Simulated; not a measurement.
Input

```yaml
crystal:
  lattice:
    - [1.8269696981, 0.0, 0.0]
    - [0.0, 1.8269696981, 0.0]
    - [0.0, 0.0, 1.8269696981]
  atoms:
    - { symbol: C, position: [0.0, 0.0, 0.0] }
hamiltonian:
  xc: blyp
  pseudopotentials:
    kind: paw
    paw:
      C: "pseudopotentials/C.paw"
basis:
  ecutwfc: 420
  fft_grid_basis: typed
kpoints:
  mp_grid: { grid: [19, 19, 19], shift: [0, 0, 0] }
magnetization:
  spin_polarized: false
scf:
  occupations: { method: fermi_dirac, width: 0.1 }
  lower_state_search: "off"
output:
  stress: true
```

and its output:

```
Engine: dft, x86_64-unknown-linux-gnu
Pseudopotentials: kind: paw
Pseudopotential: C, paw, valence charge 4, recommended cutoff 420 eV (normal) 
Functional definition: BLYP
  parameter beta = 0.0042
  parameter a = 0.04918
  parameter b = 0.132
  parameter c = 0.2533
  parameter d = 0.349
  exchange = b88_x(beta = beta)
  correlation = lyp_c(a = a, b = b, c = c, d = d)
Crystal: 1 atoms, lattice volume = 6.098 Å³
Basis set: ecut = 420 eV, 123 PW (Γ), exchange–correlation on 30×30×30 points (8 copies of the dense FFT grid, shifted against one another)
Bands: 6, of which v1, the nominal top of the filled ones, is band 2 counted from 1 (1 counted from 0)
Symmetry: 48 space group operations
Space group: Pm-3m (ITA 221), of the structure as read, at distance tolerance 1.8e-5 Å
k-points: 220 of 6859
Non-local potential: C, projectors of the file, l = 0: 2, l = 1: 2, l = 2: 1
PAW form: soft (Blöchl's): semilocal exchange-correlation on the pseudo side does not see the compensation charge
PAW frozen core: C, regenerated for the run's functional, and the local potential with it (the file was generated under x = pbe(κ = 0.804, μ = 0.2195149727645171), c = pbe(β = 0.06672455060314922))
PAW one-centre angular grid: C, 110 points (default); XC on 64 Gauss nodes
Initial density: superposition of atomic densities (neutral atoms: chi_scale 0, normalization atom), corrected by the library's trained network
Initial wavefunctions: pseudopotential atomic-orbital guess
Functional: x = b88, c = lyp
SCF iter   1: F=—  HF=-248.730751 eV  |F-HF|=—  |Δ(HF+E_count)|=         —  Δρ=2.31e-2  dr2=1.95e-2  ethr=1.77e-3  ⟨swp⟩=5.0  Hψ=10409  notcnv=0
SCF iter   2: F=—  HF=-248.723961 eV  |F-HF|=—  |Δ(HF+E_count)|=   6.79e-3  Δρ=8.62e-3  dr2=2.64e-3  ethr=4.86e-4  ⟨swp⟩=2.0  Hψ=3510  notcnv=0  defer=3
SCF iter   3: F=—  HF=-248.723050 eV  |F-HF|=—  |Δ(HF+E_count)|=   9.11e-4  Δρ=4.65e-4  dr2=2.72e-6  ethr=6.61e-5  ⟨swp⟩=2.2  Hψ=1772  notcnv=0  defer=3
SCF iter   4: F=—  HF=-248.723057 eV  |F-HF|=—  |Δ(HF+E_count)|=   6.98e-6  Δρ=4.61e-5  dr2=3.98e-8  ethr=6.80e-8  ⟨swp⟩=2.0  Hψ=1746  notcnv=0  defer=3
iter 5 did not close the SCF: its close was put off for the readings that it lacked (scf_convergence_deferred on its scf_iter line)
SCF iter   5: F=-248.723057 eV  HF=-248.723057 eV  |F-HF|=4.77e-11  |Δ(HF+E_count)|=   3.87e-8  Δρ=1.31e-6  dr2=5.79e-11  ethr=9.96e-10  ⟨swp⟩=2.0  Hψ=1735  notcnv=0  defer=3
SCF iter   6: F=-248.723057 eV  HF=-248.723057 eV  |F-HF|=2.84e-14  |Δ(HF+E_count)|=  4.17e-11  Δρ=1.07e-7  dr2=4.34e-13  ethr=1.45e-12  ⟨swp⟩=1.0  Hψ=3722  notcnv=0
SCF 1 converged in 6 iterations: F = -248.723057 eV  dr2 = 4.34e-13
SCF converged after 6 iterations
Free energy (F): -248.723057 eV
Harris-Foulkes:  -248.723057 eV  (|F-HF|=2.84e-14)
Internal energy: -248.715796 eV  (E = F + TS)
E sigma→0 (E₀):  -248.719427 eV
Entropy (-TS):   -0.007261 eV (-7.261 meV/atom)
Fermi energy:    13.080378 eV
--- Per-component energies (eV) ---
  E_band       = 20.526972
  E_kinetic    = 85.486804
  E_local      = -43.823381  (includes V_loc(G=0)·N_el)
  E_nonlocal   = 27.744614
  E_hartree    = 6.918943
  E_xc         = -46.041942
  E_vxc        = -56.905978  (∫ρ·V_xc dr)
  E_paw        = -100.100445  (= ΣΔE_a)
  E_vpaw       = -5.812977  (= ΣTr[D̂ρ^β])
  E_aug_tail   = 0.000006  (compensation charges beyond the density's cutoff)
  E_ewald      = -178.902049
  E_core_change = 0.001654  (= ΣΔE_core)
  E_smearing   = -0.007261  (= −TS)
  E_closure    = 0.000000  (closes the sum)
  Σ components = -248.723057   (vs F -248.723057, Δ=0.00e0)
--- Stress (GPa, compression-positive) ---
      -10.431487       0.000000       0.000000
        0.000000     -10.431487       0.000000
        0.000000       0.000000     -10.431487
  P = ⅓ Tr σ = -10.4315 GPa (-104.315 kbar)
```

Timing: the BLYP equation of state behind this needed 0.91 s on 2 threads (processor not recorded). The program was a development build.
